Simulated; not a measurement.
Below is a relaxed structure of HgSbH4. The cell was found from a structure generator's guess, not taken from experiment.

The calculation used an electronic-structure code, DFT PBE, scalar-relativistic, plane waves, PAW. Cutoff 420 eV, Γ-centred mesh, Gaussian smearing, no spin polarisation.

```
CELL_PARAMETERS angstrom
6.61973 0.00000 0.00000
0.00000 6.61973 0.00000
0.00000 0.00000 2.57864
ATOMIC_POSITIONS crystal
Hg 0.50000 0.50000 0.50000
Sb 0.00000 0.00000 0.50000
H 0.00000 0.50000 0.00000
H 0.50000 0.00000 0.00000
H 0.00000 0.50000 0.50000
H 0.50000 0.00000 0.50000
```

Formation energies are uncorrected and refer to the elements' standard structures at the same level (H₂ as a molecule). The references include crystalline Hg.

Question: Find its symmetry and describe it.

Answer: P4/mmm (No. 123). Conventional cell: a = 6.620 Å, c = 2.579 Å. Around Hg lie 2 Hg at 2.58 Å; Sb is surrounded by 2 Sb at 2.58 Å; around H on its first site lie 2 H at 1.29 Å (long contacts); H on its second site is surrounded by 2 H at 1.29 Å (long contacts).

Question: What is its formation energy per atom?

Answer: +0.70 eV/atom. The separate elements lie lower, so it is unstable against them.

Question: Is it a metal?

Answer: Yes, bands cross the Fermi level on the 6×6×14 mesh.

The last run used a 6×6×14 mesh (in the run's order of axes) for its 6-atom cell and Gaussian smearing of 0.10 eV. No dispersion correction is applied, so the spacing and binding between layers, chains or molecules are poorly described. These runs have no spin–orbit coupling, which can matter for Hg and Sb. The cell is a metal run without spin; a magnetic state may lie lower. With hydrogen, zero-point motion can shift formation energies by some tens of meV/atom. A structure relaxed within its symmetry needn't be a true minimum.

Wall time of the runs with 6 atoms in the input, where recorded: PBE single point, 3.3 s; PBE cell relaxation (3 runs), 28 s to 4 min each. They ran on one thread of Arm Neoverse V2. Launch command: `dft run input.yaml --threads 1 --pin off --max-ram 2048MiB --backend cpu --events-out ev --progress --plain --runs-dir out`. Each time covers all that its run computed. The hosts were shared, and the program was a development build.
